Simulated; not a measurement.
## Structures of SrAg3: which is lowest?

Plane-wave DFT with scalar-relativistic PAW potentials, cutoff 420 eV, Γ-centred meshes chosen by cell and gap, Gaussian smearing with energies taken to zero width. Every cell was relaxed (cell and atoms) in a run of its own, within the symmetry of its start. Functional: PBE.

Relaxed structures (starts from databases or built by putting these elements on another compound's sites):
A. Pm-3m, 4 atoms in the computed cell, a = 4.572 Å; sites (symmetry × multiplicity) Sr m-3m × 1, Ag 4/mm.m × 3; start: built
B. Pm-3n, 8 atoms in the computed cell, a = 5.735 Å; sites (symmetry × multiplicity) Sr m-3. × 2, Ag -4m.2 × 6; start: built

Task: Rank them by energy. Could pressure change the order?

Result:
| structure | group | E − E(lowest) (meV/atom) | V (Å³/atom) | gap on mesh (eV) |
| --- | --- | --- | --- | --- |
| B | Pm-3n | 0.0 | 23.57 | 0.00 |
| A | Pm-3m | 60 | 23.90 | 0.00 |

B is lowest, 60 meV/atom under A. The lowest is also the densest of these, so pressure wouldn't bring one of the others in at first order. Other structures may lie lower than all of these, and vibrations aren't counted.

Of two timed runs behind this (PBE cell relaxation; inputs of 4 to 8 atoms), the shorter took 27 s of wall time and the longer 1.8 min, on one thread of Arm Neoverse V1. Launch command: `dft run input.yaml --threads 1 --pin off --max-ram 2560MiB --backend cpu --events-out ev --progress --plain --runs-dir out`. The hosts were shared with other jobs. The program was a development build.
